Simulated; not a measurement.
## GaBi: the change of energy less free atoms and pressure with volume per atom

Results calculated with an electronic-structure code, not measured. Periodic Kohn-Sham DFT of a crystal at fixed atoms; pressure and stress are positive in compression; the energy is the free energy less that of spherical unpolarised free atoms; site moments are those in the method's own spheres, positive along +z.

Cell of the first row (space group F-43m, No. 216):
```
GaBi
1.0
      0.0000     3.1717     3.1717
      3.1717     0.0000     3.1717
      3.1717     3.1717     0.0000
Ga Bi
1 1
Direct
  0.00000 0.00000 0.00000
  0.25000 0.25000 0.25000
```

Settings of every row: method all-electron LAPW; functional PBE; relativity scalar; k mesh 10x10x10; filling fermi-dirac; smearing width 0.03 eV; basis error target 0.5 meV/atom; nucleus gaussian.

Atom start moment: 0 on all atoms.

Limits: no spin-orbit coupling on heavy atoms; the cell comes from a prototype or a list of computed structures and needn't be the stable phase.

| row | volume per atom (Å³) | energy less free atoms (eV/atom) | pressure (GPa) |
| --- | --- | --- | --- |
| 1 | 31.905 | -3.3703 | 2.071 |
| 2 | 32.745 | -3.3782 | 0.966 |
| 3 | 33.585 | -3.3807 | 0.011 |
| 4 | 34.424 | ? | ? |
| 5 | 35.264 | -3.3723 | -1.541 |

Question: what energy less free atoms and pressure should row 4 give?

Worked fit of energy less free atoms. Take u = (V_r/V)^(2/3) − 1 with V_r = 33.165 Å³ an atom, which is twice the finite (Eulerian) strain; such expansions in the strain, on which the Birch-Murnaghan equation of state is built, carry the rest volume and the bulk modulus. The shown rows have u = 0.02616, 0.00853, -0.00835, -0.04009. Least squares give energy less free atoms = −3.38007 + 0.1492 × u + 8.559 × u² eV/atom; a straight line predicts inner rows, each left out in turn, worse (root mean square 0.0059 against 5.1e-05 eV/atom). All shown rows lie on it to the printed digit. Its lowest point lies at u = -0.0087, or V = 33.6 Å³ an atom, and the curvature there gives the bulk modulus at fixed shape and fractions, B = (4/9)(1 + u)² E″(u)/V = 35.6 GPa. The withheld row has u = -0.02453, so the fit gives −3.38007 + 0.1492 × (-0.02453) + 8.559 × (-0.02453)² = -3.3786 eV/atom.

The calculation gave -3.3785 eV/atom. The fit lies 0.0001 eV/atom (0.96 % of the column's range) below it, one unit of the last digit.

Worked fit of pressure. Take u = (V_r/V)^(2/3) − 1 with V_r = 33.165 Å³ an atom, which is twice the finite (Eulerian) strain; such expansions in the strain, on which the Birch-Murnaghan equation of state is built, carry the rest volume and the bulk modulus. The shown rows have u = 0.02616, 0.00853, -0.00835, -0.04009. Least squares give pressure = 0.4719 + 56.793 × u + 164.41 × u² GPa; a straight line predicts inner rows, each left out in turn, worse (root mean square 0.11 against 0.0047 GPa). The rows lie off it by 0.001, -0.002, 0.002, 0.000. The pressure vanishes at u = -0.0085, or V = 33.59 Å³ an atom, and there the bulk modulus at fixed shape and fractions is B = −V dP/dV = (2/3)(1 + u) dP/du = 35.7 GPa. The withheld row has u = -0.02453, so the fit gives 0.4719 + 56.793 × (-0.02453) + 164.41 × (-0.02453)² = -0.822 GPa.

The calculation gave -0.819 GPa. The fit lies 0.003 GPa (0.083 % of the column's range) below it; its largest miss of a shown row is 0.002 GPa.

Run times: 5 timed runs behind this (inputs of 2 atoms) took 41 to 50 s of wall time each (median 42 s), on one thread (processor not recorded). The program was a development build.
